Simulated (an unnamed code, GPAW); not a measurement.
## A script for SiGeF₂ (GLLB-SC)

These are simulated results from GPAW 26.7.0, not measurements. The cell was built from a prototype and was relaxed with r2SCAN in plane waves (unnamed code). It may be hypothetical. It is a single sheet, repeated along a and b, with vacuum along c. All runs are without spin polarisation.

The sheet's in-plane cell has a = 4.040 Å, b = 4.040 Å (γ = 120.0°), and its outermost atoms lie 4.01 Å apart along the normal. Si is surrounded by 1 F at 1.61 Å and 3 Ge at 2.42 Å; Ge is surrounded by 1 F at 1.74 Å and 3 Si at 2.42 Å; F is surrounded by 1 Si at 1.61 Å; F is surrounded by 1 Ge at 1.74 Å.

GLLB-SC is a model potential. Its fundamental gap is the Kohn-Sham gap plus a derivative discontinuity, which the script evaluates at the band edges among the listed k points. Its total energy isn't variational and serves nothing here.

The script, run.py:

```python
import json
from ase import Atoms
from gpaw import GPAW, PW, FermiDirac

atoms = Atoms(['Si', 'Ge', 'F', 'F'],
              cell=[[4.039608, -0.0, 0.0], [-2.019804, 3.498403, -0.0], [0.0, -0.0, 31.5044]],
              scaled_positions=[[0.333333, 0.666667, 0.328058], [0.666667, 0.333333, 0.307277], [0.333333, 0.666667, 0.379183], [0.666667, 0.333333, 0.251975]],
              pbc=True)
calc = GPAW(mode=PW(400), xc='GLLBSC', kpts={'size': (6, 6, 1), 'gamma': True},
            occupations=FermiDirac(0.02), maxiter=100, legacy_gpaw=True, txt='gpaw.txt')
atoms.calc = calc
res = {'energy': atoms.get_potential_energy(force_consistent=True)}
res['electrons'] = calc.get_number_of_electrons()
res['k'] = calc.get_ibz_k_points().tolist()
res['levels'] = [calc.get_eigenvalues(kpt=i).tolist() for i in range(len(res['k']))]
points = [[0.0, 0.0, 0.0], [0.5, 0.0, 0.0], [0.333333, 0.333333, 0.0]]
bands = calc.fixed_density(kpts=points, symmetry='off', nbands=round(res['electrons']) // 2 + 6, convergence={'bands': -2}, txt='bands.txt')
res['points'] = [bands.get_eigenvalues(kpt=i).tolist() for i in range(len(points))]
homo, lumo = bands.get_homo_lumo()
potential = calc.hamiltonian.xc.response.calculate_discontinuity_potential(homo, lumo)
res['discontinuity'] = bands.hamiltonian.xc.response.calculate_discontinuity(potential)
json.dump(res, open('results.json', 'w'))
print('free energy (eV):', round(res['energy'], 5))
```

Command: `python run.py`.

The log gpaw.txt, trimmed of paths, versions and times, then the last line on the terminal. An iter line gives the energy in eV and the logarithms of the changes of orbitals (plane waves alone) and density (c: converged):

```
___ ___ ___ _ _ _
 |   |   |_  | | | |

 | | | | | . | | | |

 |__ |  _|___|_____|  26.7.0
 |___|_|

Input parameters:
  kpts: {gamma: True,
         size: (6, 6, 1)}
  maxiter: 100
  mode: {ecut: 400.0,
         name: pw}
  occupations: {fixmagmom: False,
                name: fermi-dirac,
                width: 0.02}
  xc: GLLBSC

System changes: positions, numbers, cell, pbc, initial_charges, initial_magmoms

Initialize ...

species:
  Si:
    name:    Silicon
    Z:       14.0
    valence: 4
    core:    10
    charge:  0.0  # [|e|]
    compensation charges:
      type: gauss
      rc: 0.33  # [Å]
      lmax: 2
    cutoffs:
      filter: 1.86  # [Å]
      core: 2.06  # [Å]
    projectors
    | kind |    occ | energy [eV] | rcut [Å] |

    |------|--------|-------------|----------|

    |   3s |  2.000 |     -12.033 |    1.058 |

    |   3p |  2.000 |      -5.571 |    1.058 |

    |    s |        |      15.179 |    1.058 |

    |    p |        |      21.640 |    1.058 |

    |    d |        |       0.000 |    1.058 |

    Using partial waves for Si as LCAO basis

  Ge:
    name:    Germanium
    Z:       32.0
    valence: 4
    core:    28
    charge:  0.0  # [|e|]
    compensation charges:
      type: gauss
      rc: 0.32  # [Å]
      lmax: 2
    cutoffs:
      filter: 1.77  # [Å]
      core: 3.42  # [Å]
    projectors
    | kind |    occ | energy [eV] | rcut [Å] |

    |------|--------|-------------|----------|

    |   4s |  2.000 |     -13.001 |    1.005 |

    |   4p |  2.000 |      -5.408 |    1.005 |

    |    s |        |      14.211 |    1.005 |

    |    p |        |      21.803 |    1.005 |

    |    d |        |       0.000 |    1.005 |

    Using partial waves for Ge as LCAO basis

  F:
    name:    Fluorine
    Z:       9.0
    valence: 7
    core:    2
    charge:  0.0  # [|e|]
    compensation charges:
      type: gauss
      rc: 0.20  # [Å]
      lmax: 2
    cutoffs:
      filter: 1.14  # [Å]
      core: 0.74  # [Å]
    projectors
    | kind |    occ | energy [eV] | rcut [Å] |

    |------|--------|-------------|----------|

    |   2s |  2.000 |     -36.122 |    0.635 |

    |   2p |  5.000 |     -16.598 |    0.635 |

    |    s |        |      -8.911 |    0.635 |

    |    p |        |      10.613 |    0.635 |

    |    d |        |       0.000 |    0.635 |

    Using partial waves for F as LCAO basis

Reference energy: -70337.455330  # eV

Spin-paired calculation

Convergence criteria:
 Maximum [total energy] change in last 3 cyles: 0.0005 eV / valence electron
 Maximum integral of absolute [dens]ity change: 0.0001 electrons / valence electron
 Maximum integral of absolute [eigenst]ate change: 4e-08 eV^2 / valence electron
 Maximum number of scf [iter]ations: 100
 (Square brackets indicate name in SCF output, whereas a 'c' in
 the SCF output indicates the quantity has converged.)

Symmetries present (total): 1

  ( 1  0  0)
  ( 0  1  0)
  ( 0  0  1)

36 k-points: 6 x 6 x 1 Monkhorst-Pack grid + [1/12,1/12,0.000000]
20 k-points in the irreducible part of the Brillouin zone
       k-points in crystal coordinates                weights
   0:     0.00000000    0.00000000    0.00000000          1/36
   1:     0.00000000    0.16666667    0.00000000          2/36
   2:     0.00000000    0.33333333    0.00000000          2/36
   3:     0.00000000    0.50000000    0.00000000          1/36
   4:     0.16666667   -0.33333333    0.00000000          2/36
   5:     0.16666667   -0.16666667    0.00000000          2/36
   6:     0.16666667    0.00000000    0.00000000          2/36
   7:     0.16666667    0.16666667    0.00000000          2/36
   8:     0.16666667    0.33333333    0.00000000          2/36
   9:     0.16666667    0.50000000    0.00000000          2/36
          ...
  19:     0.50000000    0.50000000    0.00000000          1/36

Wave functions: Plane wave expansion
  Cutoff energy: 400.000 eV
  Number of coefficients (min, max): 8046, 8191
  Pulay-stress correction: 0.000000 eV/Ang^3 (de/decut=0.000000)
  Using FFTW library
  ScaLapack parameters: grid=1x1, blocksize=None
  Wavefunction extrapolation:
    Improved wavefunction reuse through dual PAW basis

Occupation numbers: Fermi-Dirac:
  width: 0.0200  # eV

Eigensolver
   Davidson(niter=2)

Densities:
  Coarse grid: 20*20*147 grid
  Fine grid: 40*40*294 grid
  Total Charge: 0.000000

Density mixing:
  Method: separate
  Backend: msr1
  Linear mixing parameter: 0.05
  old densities: 10
  Width of damping distribution: 1.1
  Damping of long wavelength oscillations: 20

Hamiltonian:
  XC and Coulomb potentials evaluated on a 40*40*294 grid
  Using the GLLBSC Exchange-Correlation functional
  External potential:
    NoExternalPotential

XC parameters: GLLBSC functional being used consists of
  -----------------------------------------------------------------------
  | Weight | Module     | Description                                   |

  -----------------------------------------------------------------------
  |  1.000 | SCREENING  | GGA_X_PBE_SOL with 2 nearest neighbor stencil |

  |  1.000 | RESPONSE   | eps=0.0500 eV                                 |

  |  1.000 | XC         | GGA_C_PBE_SOL with 2 nearest neighbor stencil |

  -----------------------------------------------------------------------

Total number of cores used: 1

Number of atoms: 4
Number of atomic orbitals: 16
Number of bands in calculation: 16
Number of valence electrons: 22
Bands to converge: occupied

... initialized

Initializing position-dependent things.

Density initialized from atomic densities
Creating initial wave functions:
  16 bands from LCAO basis set
Positions:
   0 Si    -0.000002    2.332270   10.335270    ( 0.0000,  0.0000,  0.0000)
   1 Ge     2.019806    1.166133    9.680578    ( 0.0000,  0.0000,  0.0000)
   2 F     -0.000002    2.332270   11.945933    ( 0.0000,  0.0000,  0.0000)
   3 F      2.019806    1.166133    7.938321    ( 0.0000,  0.0000,  0.0000)

Unit cell:
           periodic     x           y           z      points  spacing
  1. axis:    yes    4.039608   -0.000000    0.000000    20     0.1749
  2. axis:    yes   -2.019804    3.498403   -0.000000    20     0.1749
  3. axis:    yes    0.000000   -0.000000   31.504400   147     0.2143

  Lengths:   4.039608   4.039608  31.504400
  Angles:   90.000000  90.000000 120.000001

Effective grid spacing dv^(1/3) = 0.1964

iter:   1   -21.835584
iter:   2   -20.721481   -1.08  -0.89
iter:   3   -18.535925   -1.20  -0.91
iter:   4   -17.367846   -1.42  -1.17
iter:   5   -17.662072   -2.10  -1.45
iter:   6   -17.385932   -2.93  -1.81
iter:   7   -17.422479   -3.45  -1.89
iter:   8   -17.407645   -4.11  -2.22
iter:   9   -17.436790   -4.24  -2.39
iter:  10   -17.424893   -4.31  -2.75
iter:  11   -17.429953   -5.57  -3.53
iter:  12   -17.425701c  -6.07  -3.56
iter:  13   -17.426922c  -6.70  -4.14c
iter:  14   -17.426936c  -7.50c -4.66c

Converged after 14 iterations.

Energy contributions relative to reference atoms: (reference = -70337.455330)

Kinetic:        +44.327419
Potential:      -36.974974
External:        +0.000000
XC:             -25.502371
Entropy (-ST):   -0.000000
Local:           +0.722989
SIC:             +0.000000
--------------------------
Free energy:    -17.426936
Extrapolated:   -17.426936

GLLBSC response reference energy: -6.19297 eV (from HOMO)

Showing only first 2 kpts
 Kpt  Band  Eigenvalues  Occupancy
  0     9     -6.19327    2.00000
  0    10     -6.19314    2.00000
  0    11     -5.01847    0.00000
  0    12     -3.04003    0.00000

  1     9     -7.89557    2.00000
  1    10     -6.60815    2.00000
  1    11     -4.24818    0.00000
  1    12     -2.85265    0.00000

Fermi level: -5.41096

Gap: 1.175 eV
Transition (v -> c):
  (s=0, k=0, n=10, [0.00, 0.00, 0.00]) -> (s=0, k=0, n=11, [0.00, 0.00, 0.00])
No difference between direct/indirect transitions

free energy (eV): -17.42694
```

The gap in the log is over the mesh alone; results.json adds the listed points. GLLB-SC gives a gap of 1.68 eV (1.175 eV Kohn-Sham over the listed points plus 0.501 eV discontinuity). On the same cell, plane-wave PBE (unnamed code, 12×12×1 k points and the special points) gives a gap of 0.68 eV and r2SCAN a gap of 0.91 eV; on shared hosts these took about 19 and 52 core-seconds on the 4-atom cell. Semilocal gaps usually lie below measured ones.

Spin-orbit coupling is left out.
